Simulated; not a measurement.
Two states of RbVF₃

```xyz
5
Lattice="4.2342 0.0000 0.0000 -0.0030 -5.8453 0.0000 0.0000 0.0000 15.7449" Properties=species:S:1:pos:R:3 pbc="T T T"
Rb    4.1624   -2.2657    2.2119
F     4.2313   -4.9876    2.1279
F     2.3253   -0.8021    0.7734
F     2.0787   -3.7883    0.6255
V     2.1160   -5.0963    2.2817
```

The numbers come from plane-wave PAW DFT: r2SCAN, with U_eff = 1.31 eV on V d (all-electron-ortho-atomic projectors), 500 eV, 4×3×1 Γ-centred k points, cold occupations (width 0.0234 eV). Nothing was relaxed.

State A: no moments (no spin polarisation). State B: V5 up (collinear spin).

Task: Compare the two self-consistent states.

Result: State B is lower by 553.7 meV an atom at zero smearing.

| state | free energy (meV/atom) | largest moment in a small sphere (μB) | net moment (μB/cell) | gap on mesh (eV) | pressure (GPa) | largest force (eV/Å) |
| --- | --- | --- | --- | --- | --- | --- |
| A | 553.6 | 0.00 | 0.00 | metal | -2.3 | 6.28 |
| B | 0.0 | 2.23 | 3.00 | 0.74 | -1.8 | 5.81 |

Origin: a slab in vacuum, so it need not be a known compound. Caveats: the exchange-correlation potential is rough where the density is thin; an odd or shifted mesh can miss the band edges, so this level's true gap may be smaller; atoms or cell far from equilibrium; stress is the mean over slab and vacuum; odd electron count without spin polarisation, so a magnetic state may lie lower; the k mesh is coarse if the cell is a metal.

Cost: of two timed runs behind this (inputs of 5 atoms), the shorter took 61 s of wall time and the longer 67 s, on one thread (processor not recorded). The program was a development build.
